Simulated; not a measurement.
Mo3S4 — electrostatic potentials at the S nuclei

Cell: a COD entry whose atoms were relaxed with PBE, the cell held.

```cif
data_Mo3S4
_symmetry_space_group_name_H-M 'R-3:H'
_symmetry_Int_Tables_number 148
_cell_length_a 9.2000
_cell_length_b 9.2000
_cell_length_c 10.8800
_cell_angle_alpha 90.000
_cell_angle_beta 90.000
_cell_angle_gamma 120.000
loop_
_atom_site_label
_atom_site_type_symbol
_atom_site_symmetry_multiplicity
_atom_site_Wyckoff_symbol
_atom_site_fract_x
_atom_site_fract_y
_atom_site_fract_z
Mo Mo 18 f 0.8225 0.8386 0.3895
S7 S 6 c 0.0000 0.0000 0.2194
S9 S 18 f 0.9690 0.6825 0.4182
```

One atom of each set is listed; the run and its k-mesh use a cell of 14 atoms with edges of 6.43, 6.43, 6.43 Å.

All values are calculated (DFT, r2SCAN, plane waves and PAW (field gradients read without the response of the frozen cores, which leaves them typically 4 to 6 % off), scalar-relativistic, 500 eV cutoff, Γ-centred 5×5×5 k-points, Fermi–Dirac smearing 0.05 eV), not measured.

The potential at a nucleus is that of all electrons and the other nuclei. A higher potential binds the core electrons more strongly, so differences between sites of one element are the initial-state part of core-level shifts.

(1) Rank the S sites by the potential at the nucleus, lowest first, and give each against the lowest.
A. S9: 4 Mo at 2.42–2.45 Å
B. S7: 3 Mo at 2.42 Å

## Answers

(1) B (0.00 V), A (0.83 V).

The largest force is 0.3 eV/Å, so the atoms aren't at the calculated equilibrium and relaxing them would move these values.

Run time: the run behind this (14 atoms in its input) took 36 s of wall time on one thread of Intel Xeon 6975P-C (Granite Rapids), with a peak memory of 1.2 GiB. Command: `dft run input.yaml --threads 1 --pin off --max-ram 3072MiB --backend cpu --events-out ev --progress --plain --runs-dir out`. The host was shared, and the program was a development build.
